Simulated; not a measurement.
All numbers below come from an electronic-structure code, DFT PBE, scalar-relativistic, plane waves, PAW. All cells share a 420 eV cutoff and Γ-centred k meshes spaced at most about 0.3 Å⁻¹ (about 0.25 or finer for metals, 2π included). No spin polarisation.

All energies are static (0 K, no zero-point motion).

Compare these two cells of WS3, each relaxed at this level.

A.

```xyz
4
Lattice="2.3310 -4.6151 0.0000 2.3310 4.6151 0.0000 0.0000 0.0000 3.3283" Properties=species:S:1:pos:R:3 pbc="T T T"
W     2.3310    0.0000    0.0000
S     2.3310   -1.7713    1.6642
S     2.3310    1.7713    1.6642
S     0.0000    0.0000    0.0000
```

B.

```xyz
8
Lattice="10.2891 0.0000 0.0000 -5.1446 8.9106 0.0000 0.0000 0.0000 2.9251" Properties=species:S:1:pos:R:3 pbc="T T T"
W     0.0000    5.9404    2.1938
W     5.1446    2.9702    0.7313
S     0.0000    4.0683    0.7313
S     1.6213    6.8765    0.7313
S    -1.6213    6.8765    0.7313
S     5.1446    4.8423    2.1938
S     3.5232    2.0341    2.1938
S     6.7659    2.0341    2.1938
```

**Question.** Which would you expect to be lower, and how large is the difference?

**Answer.** B is lower, by 172 meV/atom. A has space group Cmmm (No. 65), 17.9 Å³/atom and no gap on its mesh; B has space group P6_3/mmc (No. 194), 33.5 Å³/atom and a gap of 0.48 eV. In A, W has 6 S at 2.33–2.43 Å; around S on a site of symmetry m2m lie 2 W at 2.43 Å and 2 S at 2.57 Å; around S on a site of symmetry mmm lie 2 W at 2.33 Å. In B, W is surrounded by 6 S at 2.38 Å and 2 W at 2.93 Å; S is surrounded by 2 W at 2.38 Å. Both come from invented guesses. The lowest form computed isn't among them: it has space group P6_3 (No. 173), 31.1 Å³/atom and lies 8 meV/atom below the best shown.

No dispersion correction is applied, so the spacing and binding between layers, chains or molecules are poorly described (P6_3/mmc), and this can change margins and order among such cells. Spin–orbit coupling, which can matter for W, is left out. Kohn–Sham gaps at this level usually fall short of measured ones. The zero gap of Cmmm may come from the functional, which often closes small gaps. Cells relaxed within their symmetry can be saddle points. Some types were kept out of the candidates beforehand, so the set may lack a known form.
